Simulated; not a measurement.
# A sheet of MgF₂ under strain

A free-standing layer, 3 atoms in a cell of 3.095 × 3.095 Å at 120° (1T type), 1.89 Å between its outer nuclei, built from a prototype, its stability not tested in these runs. The program: PBE+D3(BJ), PAW, 420 eV, 9×9×1 mesh. It is strained by x per cent equally along both axes, atoms relaxed; y is the tensile stress along x per length. The small cell can't ripple, as a free sheet would under compression.

| x (%) | y (N/m) |
| --- | --- |
| -4.0 | -3.85 |
| -2.0 | -1.78 |
| 0.0 | 0.00 |
| 2.0 | 1.53 |
| 4.0 | 2.84 |
| 7.0 | ? |

**Question.** Fit y = c1 x + c2 x² to the other rows, give the stiffness, and predict the missing row.

**Answer.** Least squares on the rows shown. y = 0.8345 x − 0.03154 x². The stiffness C11 + C12 is 100 c1 = 83 N/m, and the parabola would peak at x = 13 %, far outside the rows, so that is no strength. At x = 7.0 the fit asked for gives 4.30 N/m. The run gave 4.46 N/m, so the fit is 0.16 N/m too low, 1.9 % of the span of the series, against an rms of 0.01 N/m on the fitted rows. The row lies outside the fitted range. With a term in x³ added, a fit to the same known rows predicts 4.48 N/m, so most of the miss is curvature that the known rows already hold.

Wall times with 3 atoms in the input, where recorded: PBE+D3(BJ) cell relaxation, 9.6 s; PBE+D3(BJ) relaxation (5 runs), 9.1 to 12 s each. They ran on one thread (processor not recorded). The times give a sense of scale, and aren't a controlled comparison. The program was a development build.
